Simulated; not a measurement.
The elements of this relaxed trial crystal are hidden behind letters.

```
lattice vectors (Å)
   1.6147    0.9323    9.9727
  -1.6147    0.9323    9.9727
   0.0000   -1.8645    9.9727
fractional positions
X 0.3051 0.3051 0.3051
X 0.5000 0.5000 0.5000
X 0.6949 0.6949 0.6949
Z 0.9032 0.9032 0.9032
Z 0.0968 0.0968 0.0968
```

Method: DFT PBE, scalar-relativistic, plane waves, PAW. Cutoff 420 eV, Γ-centred 12×12×12 mesh (5-atom cell), Gaussian smearing of 0.10 eV, no spin polarisation.

| Quantity | Value |
| --- | --- |
| Space group | R-3m (No. 166) |
| Conventional cell | a = 3.229 Å, c = 29.918 Å |
| Volume per atom | 18.02 Å³ |
| Density | 7.89 g/cm³ |
| Energy over the elements | +0.23 eV/atom |
| Gap on the 12×12×12 mesh of the 5-atom cell | 0 eV (a metal) |

Energies are uncorrected and count from the elements' standard states at the same level.

**Question.** X is a d-block element of period 4 and Z is a p-block element of period 5. Which elements are they?

**Answer.** X = Cu, Z = Sn, so the formula is Cu3Sn2, here in the tetradymite type. Density times volume gives a mean mass of 7.89 × 18.02/1.6605 = 85.6 u per atom, and this set has 85.6 u. Among the elements that the hints allow, noble gases aside, only these give it. Around Cu on a site of symmetry 3m lie 3 Cu at 2.52 Å, 3 Sn at 2.77 Å and 6 Cu at 3.23 Å; Cu on a site of symmetry -3m is surrounded by 6 Sn at 2.80 Å and 6 Cu at 3.23 Å; Sn is surrounded by 6 Cu at 2.77–2.80 Å and 6 Sn at 3.23 Å.

A structure relaxed within its symmetry needn't be a true minimum. Another cell of Cu3Sn2 relaxed alike, in C2/m, lies 68 meV/atom lower, so this cell isn't the stable form at this level.

Wall times with 5 atoms in the input, where recorded: PBE single point, 5 s; PBE cell relaxation (3 runs), 37 s to 7 min each. They ran on one thread of Intel Xeon 6975P-C (Granite Rapids). Launch command: `dft run input.yaml --threads 1 --pin off --max-ram 2560MiB --backend cpu --events-out ev --progress --plain --runs-dir out`. The times give a sense of scale, and aren't a controlled comparison. The hosts were shared, and the program was a development build.
